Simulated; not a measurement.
**Formation energy of CaC2-type PaC2**

The computed numbers are results of PBEsol, scalar-relativistic (collinear spin) in a plane-wave PAW code at 420 eV, Γ-centred 12×12×12 mesh, 0.05 eV Gaussian smearing. The datasets are the program's generated set soft_2.

This is a trial structure made by placing the elements on a prototype's sites, so it needn't be the stable form.

It takes space group I4/mmm (No. 139, tetragonal). Conventional cell: a = 3.572 Å, b = 3.572 Å, c = 6.079 Å, α = 90.00°, β = 90.00°, γ = 90.00°. Pa (site symmetry 4/mmm) is surrounded by 10 C at 2.36 to 2.62 Å. Around C (site symmetry 4mm) lie 1 C at 1.36 Å. (Shells end 15 % past the nearest neighbour.)

The elements were computed in their standard states with the same datasets, cutoff and functional (metals past bismuth relaxed, though not below 94.5 % of their measured volumes, the rest of the way estimated from pressure and bulk modulus). Total energies depend on the potentials used, so only differences within one code and one set of settings carry meaning.

Energy of the relaxed cell (3 atoms, smearing extrapolated to zero): -13961.133 eV. Elements, in eV/atom: Pa -13466.883, C -246.691.

**Question.** What is the formation energy?

**Answer.** [-13961.133 − (1 × -13466.883 + 2 × -246.691)] / 3 = -0.29 eV/atom, or -28 kJ per mole of atoms.

The value is for 0 K, without zero-point energy. A negative value shows stability against the elements alone, not against other compounds or structures.

The calculation's cell holds 21 valence electrons, an odd number. Without magnetic order each band takes two, so one stays part-filled and the crystal must be a metal. (Only strong correlation, outside this picture, could make a Mott insulator of it.)

These numbers lack spin–orbit coupling. The run wasn't fully tested for a lower electronic state. The starting moments died out; a magnetic state reached from other starts isn't excluded.

A run of the calculation behind this (3 atoms in its input, 2 SCF iterations) took 17 s (wall time) on 4 threads (processor not recorded). The command was `dft run input.yaml --threads 4 --pin off --max-ram 4096MiB --backend cpu --events-out ev --progress --plain --runs-dir out`. The program was a development build.
